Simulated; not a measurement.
# Structure search for LuTi₃F

Level of theory: DFT PBE, scalar-relativistic, plane waves, PAW. All cells share a 420 eV cutoff and Γ-centred k meshes spaced at most about 0.3 Å⁻¹ (about 0.25 or finer for metals, 2π included). Spin is collinear in cells that carry moments; the others ran without spin or lost their moments.

The zero of energy is the elements' standard structures at the same level (F₂ as a molecule); no fitted shifts are applied.

Temperature and zero-point effects are left out. Only the structures computed here compete, so a lower one can exist. The magnetic state reached may not be the lowest.

Invented guesses were relaxed alike, and ends that match in structure, energy and magnetic state were merged. ΔE counts from the first row. Coordination counts Lu or Ti atoms around F (for each partner element, those within 1.25 times its shortest distance or 1.15 times the sum of covalent radii, where it is the nearest in units of that sum or under 1.3; a plus sign parts groups by distance over the sum of covalent radii). The ends were matched against large subsets of the Crystallography Open Database and the Materials Project, so a missing match doesn't prove that a structure is unreported.

```tsv
#	reached from	type and space group	atoms	Å³/atom	coordination	ΔE (meV/atom)	gap on mesh (eV)	moments	in databases
1	random cell	antiperovskite, Pm-3m (No. 221)	5	17.1	F 6	0	0.00	none	no match
2	random cell	P6/mmm (No. 191)	5	21.3	F 2+6	663	0.00	none	no match
3	NaIO3 type (Cmmm)	Cmmm (No. 65)	5	26.5	F 2	1145	0.00	parallel, 0.8 μB	no match
```

The lowest: Space group Pm-3m (No. 221), cubic, a = 4.402 Å. Around Lu lie 12 Ti at 3.11 Å; Ti is surrounded by 2 F at 2.20 Å, 4 Lu at 3.11 Å and 8 Ti at 3.11 Å; F has 6 Ti at 2.20 Å. Its energy over the elements is −0.49 eV/atom. It lies below the elements, which doesn't yet make it stable against other compounds or structures. An observed structure of this formula, if there is one, may be missing.

```xyz
5
Lattice="4.4021 0.0000 0.0000 0.0000 4.4021 0.0000 0.0000 0.0000 4.4021" Properties=species:S:1:pos:R:3 pbc="T T T"
Lu    2.2010    2.2010    2.2010
Ti    2.2010    0.0000    0.0000
Ti    0.0000    2.2010    0.0000
Ti    0.0000    0.0000    2.2010
F     0.0000    0.0000    0.0000
```

The second: Space group P6/mmm (No. 191), hexagonal, a = 5.431 Å, c = 4.177 Å. Lu is surrounded by 2 F at 2.09 Å and 12 Ti at 3.43 Å; around Ti lie 4 Ti at 2.72 Å, 2 F at 2.72 Å and 4 Lu at 3.43 Å; F is surrounded by 2 Lu at 2.09 Å and 6 Ti at 2.72 Å. Counting Lu or Ti atoms around F, the first has F 6 and the second has F 2+6. Cells relaxed within their symmetry can be saddle points. Some structure types and database cells were kept out of the candidates from the start, so a known form may be missing.
